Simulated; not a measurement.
## C started on a N site next to a N vacancy in wurtzite AlN, 95 atoms, charge +1

All numbers come from an electronic-structure code (PAW, plane waves, no spin–orbit coupling) at the single k point (¼, ¼, ¼) without its symmetry partners. The atoms were relaxed with PBEsol in a fixed cell; other functionals are single points on those atoms unless said otherwise. The valence top and gap of the host come from its small cell on a dense mesh, with the band extrema sought between the mesh points, lined up by the mean potential, PBEsol gap 4.09 eV, HSE06 gap 5.54 eV. The charge correction uses an assumed dielectric constant of 8.5.

Relaxed structure:

```
CELL_PARAMETERS angstrom
9.34145 0.00000 0.00000
0.00000 10.78657 0.00000
0.00000 0.00000 9.96706
ATOMIC_POSITIONS crystal
Al 0.16508 0.08243 0.24925
Al 0.16539 0.08218 0.74951
Al 0.00007 0.33355 0.24974
Al 0.00005 0.33332 0.74952
Al 0.50004 0.08228 0.25022
Al 0.50004 0.08166 0.74931
Al 0.32284 0.32758 0.25705
Al 0.32774 0.32939 0.74570
Al 0.16692 0.58513 0.24948
Al 0.16581 0.58382 0.74883
Al 0.00001 0.83315 0.24851
Al 0.00003 0.83294 0.74855
Al 0.83501 0.08247 0.24923
Al 0.83469 0.08218 0.74952
Al 0.67724 0.32756 0.25709
Al 0.67232 0.32938 0.74570
Al 0.50004 0.60183 0.25520
Al 0.50002 0.58795 0.73820
Al 0.33207 0.83531 0.24852
Al 0.33251 0.83453 0.74834
Al 0.83313 0.58507 0.24946
Al 0.83424 0.58382 0.74884
Al 0.66802 0.83533 0.24851
Al 0.66755 0.83453 0.74834
Al 0.00007 0.16693 0.49937
Al 0.00007 0.16695 0.99893
Al 0.33276 0.16186 0.50032
Al 0.33337 0.16551 0.99891
Al 0.16569 0.41810 0.49928
Al 0.16622 0.41773 0.99887
Al 0.00006 0.66727 0.49885
Al 0.00004 0.66708 0.99834
Al 0.66736 0.16185 0.50033
Al 0.66674 0.16552 0.99892
Al 0.50007 0.41290 0.50384
Al 0.50005 0.41735 0.94963
Al 0.32978 0.66706 0.49843
Al 0.33238 0.66800 0.99527
Al 0.16556 0.91658 0.49879
Al 0.16626 0.91671 0.99810
Al 0.83446 0.41810 0.49929
Al 0.83388 0.41768 0.99887
Al 0.67035 0.66705 0.49841
Al 0.66772 0.66800 0.99527
Al 0.50006 0.91404 0.49826
Al 0.50006 0.91660 0.99839
Al 0.83456 0.91657 0.49879
Al 0.83384 0.91673 0.99810
N 0.00007 0.16792 0.18990
N 0.00005 0.16719 0.69042
N 0.33408 0.16718 0.19015
N 0.33279 0.16405 0.69032
N 0.16861 0.41747 0.19036
N 0.16579 0.41684 0.68956
N 0.00000 0.66650 0.18884
N 0.00003 0.66661 0.68970
N 0.66598 0.16723 0.19015
N 0.66731 0.16403 0.69031
N 0.50004 0.41324 0.70233
N 0.33200 0.66824 0.18525
N 0.33014 0.66850 0.69042
N 0.16597 0.91729 0.18877
N 0.16577 0.91692 0.68956
N 0.83147 0.41731 0.19032
N 0.83431 0.41686 0.68959
N 0.66807 0.66826 0.18524
N 0.66992 0.66850 0.69041
N 0.50004 0.91692 0.18946
N 0.50004 0.91604 0.68926
N 0.83409 0.91740 0.18878
N 0.83430 0.91692 0.68956
N 0.16553 0.08301 0.43938
N 0.16649 0.08378 0.94042
N 0.00006 0.33348 0.43949
N 0.00004 0.33398 0.94096
N 0.50005 0.08160 0.44014
N 0.50005 0.08379 0.94034
N 0.33247 0.32915 0.44385
N 0.33056 0.33190 0.93924
N 0.16379 0.58329 0.43907
N 0.16642 0.58296 0.93953
N 0.00005 0.83325 0.43906
N 0.00003 0.83329 0.93934
N 0.83458 0.08299 0.43937
N 0.83361 0.08379 0.94043
N 0.66766 0.32914 0.44391
N 0.66951 0.33187 0.93922
N 0.50004 0.58633 0.93509
N 0.33125 0.83464 0.43878
N 0.33323 0.83465 0.93900
N 0.83633 0.58328 0.43905
N 0.83364 0.58294 0.93957
N 0.66884 0.83461 0.43877
N 0.66686 0.83465 0.93900
C 0.50004 0.57939 0.44316
```

Chemical potentials μ are those of reference phases of the elements at zero temperature by the same functional (the usual solids, diamond for C, grey Sn, and the molecules H2, N2, O2, F2, Cl2, Br2 and S8).

| functional | E(defect) − E(host) − Σ nμ + q·E_VBM (eV) | monopole (eV) | alignment (eV) | formation energy at E_F = VBM (eV) | moment (μB) | wall time, shared host |
| --- | --- | --- | --- | --- | --- | --- |
| PBEsol | 7.06 | 0.24 | -0.15 | 7.15 | 1.0 | 3.6 min on 7 threads of Neoverse-V2 (relaxation) |
| HSE06 | 6.25 | 0.24 | -0.14 | 6.35 | 1.0 | 14 min on 7 threads of Neoverse-V2 |

HSE06 one-electron levels near the gap (the ten most localised at most), from the host's valence top, not corrected for the charge's images:

```tsv
level (eV)	spin	filling	atoms sharing it	element of the atom with most weight
0.06	up	1.00	13.0	C
0.27	up	1.00	5.9	C
0.31	down	1.00	6.2	C
0.42	down	1.00	6.7	C
0.54	up	1.00	4.8	C
0.58	down	1.00	4.7	C
1.09	up	1.00	11.1	C
2.75	down	0.00	10.4	Al
5.30	up	0.00	12.9	Al
5.40	up	0.00	9.2	Al
```

All elements are taken at their own reference at once; growth conditions shift these energies, within the limits that competing phases set.

One k point and a cell of this size can leave errors of several tenths of an eV in such numbers.
